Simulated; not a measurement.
Theory: DFT PBE, scalar-relativistic, plane waves, PAW. All cells share a 420 eV cutoff and Γ-centred k meshes spaced about 0.3 Å⁻¹ or finer (0.25 for metals, 2π included). No spin polarisation.

These are static total energies at zero pressure.

Two forms of Hf3H were relaxed alike.

1.

```
CELL_PARAMETERS angstrom
5.58868 0.00000 0.00000
-2.79434 4.83994 0.00000
0.00000 0.00000 5.11710
ATOMIC_POSITIONS crystal
Hf 0.00000 0.67168 0.50000
Hf 0.67168 0.67168 0.00000
Hf 0.67168 0.00000 0.50000
Hf 0.32832 0.32832 0.50000
Hf 0.00000 0.32832 0.00000
Hf 0.32832 0.00000 0.00000
H 0.66667 0.33333 0.75000
H 0.33333 0.66667 0.25000
```

2.

```
CELL_PARAMETERS angstrom
3.18374 0.00000 0.00000
-1.59187 2.75720 0.00000
0.00000 0.00000 7.83522
ATOMIC_POSITIONS crystal
Hf 0.66667 0.33333 0.67242
Hf 0.33333 0.66667 0.32758
Hf 0.00000 0.00000 0.00000
H 0.00000 0.00000 0.50000
```

Question: Which form is favoured at zero pressure, and by what margin per atom?

Answer: Cell 2 is lower, by 27 meV/atom. Cell 1 has space group P6_322 (No. 182), 17.3 Å³/atom and no gap on its mesh; cell 2 has space group P-3m1 (No. 164), 17.2 Å³/atom and no gap. In cell 1, Hf has 2 H at 2.27 Å and 12 Hf at 3.15–3.25 Å; H is surrounded by 6 Hf at 2.27 Å. In cell 2, Hf on a site of symmetry 3m has 3 H at 2.28 Å and 12 Hf at 3.16–3.27 Å; around Hf on a site of symmetry -3m lie 12 Hf at 3.16–3.18 Å; around H lie 6 Hf at 2.28 Å. Both come from trial cells of a structure search, whose lowest cell (P-3m1, 17.5 Å³/atom) lies 49 meV/atom below the lower of the two.

The k mesh leaves some 4 meV/atom of noise in the energy of each metallic cell. Spin–orbit coupling, which can matter for Hf, is left out. With hydrogen, zero-point motion can shift such differences by 10 meV/atom or more. Cells relaxed within their symmetry can be saddle points. Some structure types and database cells were kept out of the candidates from the start, so a known form may be missing.

Time and hardware: 3 of the runs behind this (PBE cell relaxation; inputs of 4 to 8 atoms) needed 69 s to 3.2 min of wall time each, on one thread of Intel Xeon at 2.7 GHz. Launch command: `dft run input.yaml --threads 1 --pin off --max-ram 2560MiB --backend cpu --events-out ev --progress --plain --runs-dir out`. The hosts were shared with other jobs. The program was a development build.
